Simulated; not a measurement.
Free-standing sheet of InP (a trial structure of the honeycomb type), relaxed with PBE+D3(BJ):

```
CELL_PARAMETERS angstrom
4.20248 0.00000 0.00000
-2.10124 3.63946 0.00000
0.00000 0.00000 28.00000
ATOMIC_POSITIONS crystal
In 0.33333 0.66667 0.50900
P 0.66667 0.33333 0.49100
```

Theory: DFT PBE+D3(BJ), scalar-relativistic, plane waves, PAW. Cutoff 420 eV; k points 9×9×1 on the computed 2-atom cell (Γ-centred); Gaussian smearing, width 0.02 eV; no spin polarisation. No periodic images along c.

* Band gap on the sampled k points: 1.14 eV
* Least direct gap: 1.32 eV
* Ionisation potential from the Kohn-Sham band edge: 4.64 eV (top face), 5.67 eV (bottom face)
* Electron affinity from the Kohn-Sham band edge: 3.50 eV (top face), 4.53 eV (bottom face)

Q: What does r2SCAN give at the same atoms (9×9×1 mesh, 500 eV)?

A: Band gap on the sampled k points 1.56 eV; least direct gap 1.72 eV; ionisation potential from the Kohn-Sham band edge 4.79 eV (top face), 5.91 eV (bottom face); electron affinity from the Kohn-Sham band edge 3.23 eV (top face), 4.35 eV (bottom face).

Wall time of the runs with 2 atoms in the input: r2SCAN single point, 47 s; PBE+D3(BJ) single point, 72 s. They ran on one thread (processor not recorded). Each time covers all that its run computed. The program was a development build.
